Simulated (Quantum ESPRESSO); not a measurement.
# Si5Cl in Quantum ESPRESSO: relaxation of the atoms with LDA

Aim: the relaxation of the atoms of Si5Cl with LDA.

Everything below comes from runs of Quantum ESPRESSO 7.5. Logs are shortened: lines on timing, memory, paths and dates and some standing lists are left out, and cuts for length are marked.

## (1) Starting point

The cell holds a slab with vacuum, 12 atoms: a = 3.820 Å, b = 3.820 Å, c = 29.955 Å, α = 90.00°, β = 90.00°, γ = 120.00°.

## (2) Relaxation of the atoms, LDA

Input file pw.in:

```
&CONTROL
  calculation = 'relax'
  prefix = 'pwscf'
  outdir = './tmp'
  pseudo_dir = './pseudo'
  tprnfor = .true.
  disk_io = 'low'
  nstep = 40
  forc_conv_thr = 0.0004
  etot_conv_thr = 1d-05
/
&SYSTEM
  ibrav = 0
  nat = 12
  ntyp = 2
  ecutwfc = 56
  nbnd = 37
  occupations = 'smearing'
  smearing = 'gaussian'
  degauss = 0.00367493
/
&ELECTRONS
  conv_thr = 2.4d-09
  electron_maxstep = 120
  mixing_beta = 0.5
/
&IONS
  ion_dynamics = 'bfgs'
/
ATOMIC_SPECIES
Cl    35.4500 Cl.upf
Si    28.0850 Si.upf
CELL_PARAMETERS angstrom
   3.8198615400    0.0000000000    0.0000000000
  -1.9099307700    3.3080971300    0.0000000000
   0.0000000000    0.0000000000   29.9553415300
ATOMIC_POSITIONS crystal
Cl     0.3333333300    0.6666666700    0.7830103200
Si     0.0000000000    0.0000000000    0.7212517200
Si     0.3333333300    0.6666666700    0.6952221000
Si     0.3333333300    0.6666666700    0.6171332600
Si     0.6666666700    0.3333333300    0.5911036500
Si     0.6666666700    0.3333333300    0.5130148100
Si     0.0000000000    0.0000000000    0.4869851900
Si     0.0000000000    0.0000000000    0.4088963500
Si     0.3333333300    0.6666666700    0.3828667400
Si     0.3333333300    0.6666666700    0.3047779000
Si     0.6666666700    0.3333333300    0.2787482800
Cl     0.3333333300    0.6666666700    0.2169896800
K_POINTS automatic
8 8 1 0 0 0
```

Potentials or basis: PseudoDojo 0.4.1 SR LDA standard.

On the command line:

```console
OMP_NUM_THREADS=1 mpirun -n 4 pw.x -nk 2 -in pw.in > pw.out
```

pw.out:

```text
This program is part of the open-source Quantum ESPRESSO suite
     for quantum simulation of materials; please cite
         "P. Giannozzi et al., J. Phys.:Condens. Matter 21 395502 (2009);
         "P. Giannozzi et al., J. Phys.:Condens. Matter 29 465901 (2017);
         "P. Giannozzi et al., J. Chem. Phys. 152 154105 (2020);
     in publications or presentations arising from this work. More details at

     Message from routine setup:
     using ibrav=0 with symmetry is DISCOURAGED, use correct ibrav instead

     K-points division:     npool     =       2
     Subspace diagonalization in iterative solution of the eigenvalue problem:
     a serial algorithm will be used

     --------------------
     sticks:   dense  smooth     PW     G-vecs:    dense   smooth      PW
     Min         402     402    117                72296    72296   11165
     Max         403     403    118                72321    72321   11174
     Sum         805     805    235               144617   144617   22339

     Using Slab Decomposition

     bravais-lattice index     =            0
     lattice parameter (alat)  =       7.2185  a.u.
     unit-cell volume          =    2554.4461 (a.u.)^3
     number of atoms/cell      =           12
     number of atomic types    =            2
     number of electrons       =        54.00
     number of Kohn-Sham states=           37
     kinetic-energy cutoff     =      56.0000  Ry
     charge density cutoff     =     224.0000  Ry
     scf convergence threshold =      2.4E-09
     mixing beta               =       0.5000
     number of iterations used =            8  plain     mixing
     energy convergence thresh.=      1.0E-05
     force convergence thresh. =      4.0E-04
     Exchange-correlation= SLA  PW   NOGX NOGC
                           (   1   4   0   0   0   0   0)
     nstep                     =           40

     celldm(1)=   7.218492  celldm(2)=   0.000000  celldm(3)=   0.000000
     celldm(4)=   0.000000  celldm(5)=   0.000000  celldm(6)=   0.000000

     crystal axes: (cart. coord. in units of alat)
               a(1) = (   1.000000   0.000000   0.000000 )
               a(2) = (  -0.500000   0.866025   0.000000 )
               a(3) = (   0.000000   0.000000   7.841997 )

     reciprocal axes: (cart. coord. in units 2 pi/alat)
               b(1) = (  1.000000  0.577350 -0.000000 )
               b(2) = (  0.000000  1.154701  0.000000 )
               b(3) = (  0.000000 -0.000000  0.127519 )

     PseudoPot. # 1 for Cl read from file:
     Cl.upf
     Pseudo is Norm-conserving + core correction, Zval =  7.0
     Generated using ONCVPSP code by D. R. Hamann
     Using radial grid of 1016 points,  6 beta functions with:
                l(1) =   0
                l(2) =   0
                l(3) =   1
                l(4) =   1
[... 295 lines left out ...]

     NEW-OLD atomic charge density approx. for the potential

     negative rho (up, down):  6.628E-08 0.000E+00

     Self-consistent Calculation

     iteration #  1     ecut=    56.00 Ry     beta= 0.50
     Davidson diagonalization with overlap
     ethr =  1.00E-06,  avg # of iterations =  1.1

     Threshold (ethr) on eigenvalues was too large:
     Diagonalizing with lowered threshold

     Davidson diagonalization with overlap
     ethr =  1.72E-09,  avg # of iterations =  4.8

     negative rho (up, down):  1.798E-08 0.000E+00
[... 48 lines left out ...]
     iteration #  8     ecut=    56.00 Ry     beta= 0.50
     Davidson diagonalization with overlap
     ethr =  2.38E-13,  avg # of iterations =  3.1

     End of self-consistent calculation

          k = 0.0000 0.0000 0.0000 ( 18057 PWs)   bands (ev):

   -13.6464 -13.6464 -10.7462 -10.4161  -9.9352  -9.3133  -8.7128  -5.3414
    -4.2563  -3.0113  -1.7627  -1.1000  -1.1000  -1.0999  -1.0999  -0.8024
     0.0650   0.0845   0.0845   0.3154   0.3154   0.5616   0.5616   0.8228
     0.8228   1.0848   1.0848   1.8924   2.4364   2.7907   3.1102   3.5323
     3.9048   3.9048   4.1073   4.1717   4.1717
[... 19 lines left out ...]
   -13.3004 -13.3004  -9.1956  -8.9339  -8.5318  -7.9553  -7.3028  -5.9283
    -5.6017  -5.3090  -4.7873  -4.1332  -3.2163  -2.8353  -2.1173  -2.0355
    -1.9794  -1.9730  -1.9252  -1.3382  -0.9836  -0.8946  -0.3950  -0.1560
     0.0380   0.1670   0.1871   1.5537   1.9190   1.9974   2.3829   2.9113
     3.2049   3.5481   3.8553   4.8810   5.0463

          k = 0.0000-0.5774 0.0000 ( 18070 PWs)   bands (ev):

   -13.2368 -13.2368  -8.4371  -8.2901  -8.0549  -7.6583  -7.0861  -6.4952
    -6.0881  -5.8604  -5.5133  -5.4536  -2.7621  -2.6404  -2.4669  -2.4432
    -2.1045  -2.0966  -1.8931  -1.4883  -1.1741  -1.0321  -0.5153  -0.1147
    -0.0526  -0.0518   0.0804   1.4336   1.7324   1.8908   2.2410   2.7218
     2.8011   3.4798   3.6136   4.7493   4.8995
[... 35 lines left out ...]
   -13.1944 -13.1944  -7.9144  -7.8172  -7.6476  -7.3639  -6.8202  -6.7518
    -5.9915  -5.8222  -5.5487  -5.5235  -3.5934  -3.5430  -3.1154  -3.0555
    -2.7696  -2.4325  -2.2128  -2.0723  -2.0223  -1.4588  -1.4041  -0.9989
    -0.7822   0.2905   0.4414   1.7338   1.9139   3.3754   3.6983   4.1047
     4.9553   5.1000   5.3164   5.4340   5.8123

     the Fermi energy is     1.2578 ev

!    total energy              =    -150.78046346 Ry
     estimated scf accuracy    <          1.6E-11 Ry
     smearing contrib. (-TS)   =      -0.00000000 Ry
     internal energy E=F+TS    =    -150.78046346 Ry

     The total energy is F=E-TS. E is the sum of the following terms:
     one-electron contribution =    -843.54938959 Ry
     hartree contribution      =     437.49088045 Ry
     xc contribution           =     -48.72661554 Ry
     ewald contribution        =     304.00466121 Ry

     convergence has been achieved in   8 iterations

     Forces acting on atoms (cartesian axes, Ry/au):

     atom    1 type  1   force =     0.00000000    0.00000000    0.00001601
     atom    2 type  2   force =    -0.00000000   -0.00000000   -0.00004268
     atom    3 type  2   force =     0.00000000    0.00000000    0.00019857
     atom    4 type  2   force =     0.00000000   -0.00000000   -0.00019477
     atom    5 type  2   force =     0.00000000    0.00000000   -0.00010472
     atom    6 type  2   force =     0.00000000    0.00000000    0.00020491
     atom    7 type  2   force =     0.00000000    0.00000000   -0.00020491
     atom    8 type  2   force =     0.00000000    0.00000000    0.00010472
     atom    9 type  2   force =     0.00000000    0.00000000    0.00019477
     atom   10 type  2   force =     0.00000000   -0.00000000   -0.00019857
     atom   11 type  2   force =     0.00000000    0.00000000    0.00004268
     atom   12 type  1   force =     0.00000000   -0.00000000   -0.00001601

     Total force =     0.000515     Total SCF correction =     0.000012
     Energy error            =      1.2E-06 Ry
     Gradient error          =      2.0E-04 Ry/Bohr

     bfgs converged in  21 scf cycles and  20 bfgs steps
     (criteria: energy <  1.0E-05 Ry, force <  4.0E-04 Ry/Bohr)

     End of BFGS Geometry Optimization

     Final energy             =    -150.7804634639 Ry

Begin final coordinates

ATOMIC_POSITIONS (crystal)
Cl               0.3333333300        0.6666666700        0.7825610758
Si               0.0000000000        0.0000000000        0.7176518833
Si               0.3333333300        0.6666666700        0.6963941187
Si               0.3333333300        0.6666666700        0.6166352991
Si               0.6666666700        0.3333333300        0.5908599533
Si               0.6666666700        0.3333333300        0.5128464329
Si               0.0000000000        0.0000000000        0.4871535671
Si               0.0000000000        0.0000000000        0.4091400467
Si               0.3333333300        0.6666666700        0.3833647009
Si               0.3333333300        0.6666666700        0.3036058813
Si               0.6666666700        0.3333333300        0.2823481167
Cl               0.3333333300        0.6666666700        0.2174389242
End final coordinates

=------------------------------------------------------------------------------=
   JOB DONE.
=------------------------------------------------------------------------------=
```

It took 9.9 min on 4 MPI ranks of Intel Xeon Platinum 8488C (Sapphire Rapids), shared host; peak memory 0.68 GiB.

Results:

* Free energy: -2051.4727 eV
* Energy gained by relaxing: 7.3 meV/atom
* Ionic steps: 21
* Largest force after relaxing: 0.005 eV/Å
* Band gap on the k mesh: 0.35 eV, indirect (least direct gap 0.81 eV)

Forces on the atoms (eV/Å):
```
Cl   0.000  0.000  0.000
Si   0.000  0.000 -0.001
Si   0.000  0.000  0.005
Si   0.000  0.000 -0.005
Si   0.000  0.000 -0.003
Si   0.000  0.000  0.005
Si   0.000  0.000 -0.005
Si   0.000  0.000  0.003
Si   0.000  0.000  0.005
Si   0.000  0.000 -0.005
Si   0.000  0.000  0.001
Cl   0.000  0.000  0.000
```

The path:
| step | energy change (eV) | largest force (eV/Å) |
| --- | --- | --- |
| 1 | 0.0000 | 0.6814 |
| 2 | -0.0365 | 0.5214 |
| 3 | -0.0621 | 0.3561 |
| 4 | -0.0801 | 0.1299 |
| 5 | -0.0824 | 0.0937 |
| 6 | -0.0832 | 0.0760 |
| 7 | -0.0842 | 0.0755 |
| 8 | -0.0850 | 0.0560 |
| 9 | -0.0854 | 0.0458 |
| 10 | -0.0858 | 0.0424 |
| 11 | -0.0860 | 0.0235 |
| 12 | -0.0861 | 0.0210 |
| 13 | -0.0862 | 0.0234 |
| 14 | -0.0862 | 0.0225 |
| 15 | -0.0864 | 0.0267 |
| 16 | -0.0866 | 0.0337 |
| 17 | -0.0868 | 0.0356 |
| 18 | -0.0870 | 0.0265 |
| 19 | -0.0871 | 0.0180 |
| 20 | -0.0871 | 0.0120 |
| 21 | -0.0872 | 0.0053 |

Final structure:
```cif
data_structure
_symmetry_space_group_name_H-M 'P 1'
_symmetry_Int_Tables_number 1
_cell_length_a 3.8199
_cell_length_b 3.8199
_cell_length_c 29.9553
_cell_angle_alpha 90.000
_cell_angle_beta 90.000
_cell_angle_gamma 120.000
_cell_volume 378.53
loop_
_atom_site_label
_atom_site_type_symbol
_atom_site_fract_x
_atom_site_fract_y
_atom_site_fract_z
_atom_site_occupancy
Cl1 Cl 0.33333 0.66667 0.78256 1
Si1 Si 0.00000 0.00000 0.71765 1
Si2 Si 0.33333 0.66667 0.69639 1
Si3 Si 0.33333 0.66667 0.61664 1
Si4 Si 0.66667 0.33333 0.59086 1
Si5 Si 0.66667 0.33333 0.51285 1
Si6 Si 0.00000 0.00000 0.48715 1
Si7 Si 0.00000 0.00000 0.40914 1
Si8 Si 0.33333 0.66667 0.38336 1
Si9 Si 0.33333 0.66667 0.30361 1
Si10 Si 0.66667 0.33333 0.28235 1
Cl2 Cl 0.33333 0.66667 0.21744 1
```

Levels at points of the mesh, in eV from the valence-band top:
```tsv
k point	band 23	band 24	band 25	band 26	band 27	band 28	band 29	band 30	band 31	band 32
(0.00, 0.00, 0.00)	-0.52	-0.26	-0.26	0.00	0.00	0.81	1.35	1.71	2.03	2.45
(0.00, -0.50, 0.00)	-1.60	-1.20	-1.14	-1.14	-1.00	0.35	0.65	0.81	1.16	1.64
```
